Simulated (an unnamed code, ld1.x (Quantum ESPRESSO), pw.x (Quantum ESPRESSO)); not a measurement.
**boron: does the PAW potential hold in the solid?**

boron, PAW, made with ld1.x (Quantum ESPRESSO) 7.5 (PBEsol, scalar-relativistic). Core [He], reference 2s2 2p1. Waves: 2s (bound): rcut 1.20, rcutus 1.45 bohr; 2s channel at 0.1 Ry: rcut 1.20, rcutus 1.45 bohr; 2p (bound): rcut 2.80, rcutus 3.70 bohr; 2p channel at 2.35 Ry: rcut 2.80, rcutus 3.70 bohr; 3d channel at 0.45 Ry: rcut 3.40, rcutus 3.65 bohr. Local part: all-electron potential smoothed inside 3.05 bohr (lloc = -2). Core correction: Bessel-smoothed model core inside 1.10 bohr. Augmentation charge: PSQ, inside the norm-conserving radii.

Crystal test: fcc B in pw.x 7.5, no spin, 18³ k-points, Fermi–Dirac smearing 0.01 Ry, cutoffs 40/320 Ry. The reference is all-electron LAPW (unnamed code) with the same functional, mesh and smearing; V0 and B0 come from Birch–Murnaghan fits to the pressures at five volumes. Errors are pseudo minus all-electron; Δ is the rms difference of the E(V) curves that follow from these fits, minima aligned, over ±6 % about the mean V0. Mesh and smearing are coarse, so the numbers serve the comparison and aren't converged zero-temperature values; the lattice is a test structure that the element need not adopt.

All-electron: a0 = 2.856 Å (V0 = 5.83 Å³/atom), B0 = 278.7 GPa.

Question: How far does the potential miss the all-electron equation of state?

Answer: converged, but broken (pressure over 100 GPa off). The pressure does not cross zero within the volumes sampled, so no fit is given. The largest radius (3.70 bohr) exceeds half the bond length (1.91 bohr), so the spheres overlap, which is one possible source of error among others. A pressure error of this size marks a broken potential; the numbers have no physical meaning.

| V (Å³/atom) | P all-electron (GPa) | P pseudo (GPa) |
| --- | --- | --- |
| 5.544 | 15.12 | 429.81 |
| 5.690 | 6.84 | 380.05 |
| 5.836 | -0.51 | 335.90 |
| 5.982 | -7.04 | 298.24 |
| 6.128 | -12.83 | 263.94 |

Question: At the middle volume, how do free energy and pressure move when the wave cutoff is lowered (ecutrho held at 320 Ry)?

Answer:

| cutoff (Ry) | shift of F (meV/atom) | shift of P (GPa) |
| --- | --- | --- |
| 18 | +25.3 | -0.10 |
| 24 | +3.1 | -0.02 |
| 32 | +0.9 | +0.02 |

The 8 pw.x runs together took about 27 s on one core of a shared server CPU.
